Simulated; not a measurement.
Computed with DFT PBE, scalar-relativistic, plane waves, PAW. All cells share a 420 eV cutoff and Γ-centred k meshes spaced at most about 0.3 Å⁻¹ (2π included). No spin polarisation.

All energies are static (0 K, no zero-point motion).

Question: Which of these relaxed structures of AlB2N3 is the lowest in energy?
1.

```cif
data_structure
_symmetry_space_group_name_H-M 'P6_3/mmc'
_symmetry_Int_Tables_number 194
_cell_length_a 2.7680
_cell_length_b 2.7680
_cell_length_c 25.9775
_cell_angle_alpha 90.000
_cell_angle_beta 90.000
_cell_angle_gamma 120.000
_cell_volume 172.37
loop_
_atom_site_label
_atom_site_type_symbol
_atom_site_symmetry_multiplicity
_atom_site_Wyckoff_symbol
_atom_site_fract_x
_atom_site_fract_y
_atom_site_fract_z
_atom_site_occupancy
Al1 Al 2 b 0.00000 0.00000 0.25000 1
B1 B 4 e 0.00000 0.00000 0.91745 1
N1 N 2 c 0.66667 0.33333 0.75000 1
N2 N 4 f 0.66667 0.33333 0.08255 1
```

2.

```cif
data_structure
_symmetry_space_group_name_H-M 'P1'
_symmetry_Int_Tables_number 1
_cell_length_a 4.6546
_cell_length_b 4.6547
_cell_length_c 7.5195
_cell_angle_alpha 101.109
_cell_angle_beta 92.880
_cell_angle_gamma 119.997
_cell_volume 136.38
loop_
_atom_site_label
_atom_site_type_symbol
_atom_site_symmetry_multiplicity
_atom_site_Wyckoff_symbol
_atom_site_fract_x
_atom_site_fract_y
_atom_site_fract_z
_atom_site_occupancy
Al1 Al 1 a 0.14021 0.14560 0.88254 1
Al2 Al 1 a 0.55641 0.02106 0.61745 1
B1 B 1 a 0.18639 0.32747 0.54591 1
B2 B 1 a 0.81539 0.51943 0.95396 1
B3 B 1 a 0.47540 0.83923 0.95419 1
B4 B 1 a 0.84609 0.64716 0.54596 1
N1 N 1 a 0.53045 0.56363 0.96567 1
N2 N 1 a 0.89364 0.36027 0.53347 1
N3 N 1 a 0.51509 0.60304 0.53443 1
N4 N 1 a 0.15179 0.80630 0.96643 1
N5 N 1 a 0.74055 0.15181 0.89542 1
N6 N 1 a 0.14840 0.01479 0.60457 1
```

Answer: 2. The other, cell 1, lies 0.60 eV/atom higher. Forms: cell 2 P1; cell 1 P6_3/mmc. Counting N atoms around Al and B (those within 1.25 times the shortest such distance or 1.15 times the sum of covalent radii; a plus sign parts nearer from farther groups): cell 2 has Al 3+1, B 3; cell 1 has Al 3, B 3. Origin: cell 1, invented; cell 2, invented, then shaken at random and relaxed again. The lowest form computed isn't among them: it has space group Cm (No. 8), 9.1 Å³/atom and lies 31 meV/atom below the best shown.

No dispersion correction is applied, so the spacing and binding between layers, chains or molecules are poorly described (P1, P6_3/mmc), and this can change margins and order among such cells. Cells relaxed within their symmetry can be saddle points. Some types were kept out of the candidates beforehand, so the set may lack a known form.
